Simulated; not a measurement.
Method: r2SCAN, no spin polarisation; PAW, plane waves to 500 eV, 5×4×4 Γ-centred mesh, fermi-dirac occupations (width 0.1 eV), atoms fixed. The cell carries a charge of +1 e on a uniform background.

Computed maps in the lattice plane spanned by a (left to right, 5.02 Å, 15 points from zero) and b (bottom to top, 6.80 Å, 21 points from zero), 68° apart, at height 0.364 along c. The fields are smooth PAW ones with compensation charges, not the true ones near nuclei.

Valence density. Digits on a logarithmic scale: 0 up to 0.03 e/Å³, each further digit a factor of 1.6, 9 from 1.3 e/Å³ up:
```
842223334579999
953233333358999
864433332246899
766654432123567
679996432101245
699999742000123
599999953100013
489999974210012
369999974322111
136999964444311
123577654565431
113444433567642
224555422467653
335787632345654
346899853224444
445899974212344
445799985322344
444578875433344
433346665455654
432233455568986
632122344579999
```

ELF. Ten even steps from '0' (0.01) to '9' (0.84):
```
930000000069639
950000000049968
830000000027999
312210000002677
124542100000121
246665210000000
256776520000000
146786531000000
025666531010000
012455420143100
000123210377510
000000000489740
003653000378841
016999710046520
016999961001100
104998984000000
101899995000011
110389984101101
010036641025631
100001100058996
710000000169889
```

Q: The cell is VHgO4. Which atoms lie within 0.2 Å of this plane, and where (fractions of a and b)?

A: Hg at (0.25, 0.64), O at (0.86, 0.94). The whole cell:
```yaml
crystal:
  lattice:
    - [-0.03450, 5.01677, 0.00000]
    - [2.55553, 2.50838, 5.77565]
    - [2.55553, 2.50838, -5.77565]
  atoms:
    - { symbol: Hg, position: [0.25000, 0.63630, 0.36370] }
    - { symbol: Hg, position: [0.75000, 0.36370, 0.63630] }
    - { symbol: V, position: [0.25000, 0.13900, 0.86100] }
    - { symbol: V, position: [0.75000, 0.86100, 0.13900] }
    - { symbol: O, position: [0.35840, 0.36170, 0.94110] }
    - { symbol: O, position: [0.14160, 0.05890, 0.63830] }
    - { symbol: O, position: [0.64160, 0.63830, 0.05890] }
    - { symbol: O, position: [0.85840, 0.94110, 0.36170] }
    - { symbol: O, position: [0.11790, 0.71080, 0.81460] }
    - { symbol: O, position: [0.38210, 0.18540, 0.28920] }
    - { symbol: O, position: [0.88210, 0.28920, 0.18540] }
    - { symbol: O, position: [0.61790, 0.81460, 0.71080] }
```

Origin: a known structure type with other elements, at an estimated volume, so it need not be a known compound. Caveats: no spin polarisation, so a magnetic state may lie lower; the k mesh is coarse if the cell is a metal; atoms or cell far from equilibrium; charged cell with a uniform background.

The run behind this (12 atoms in its input) took 2.7 min (wall time) on one thread (processor not recorded). The program was a development build.
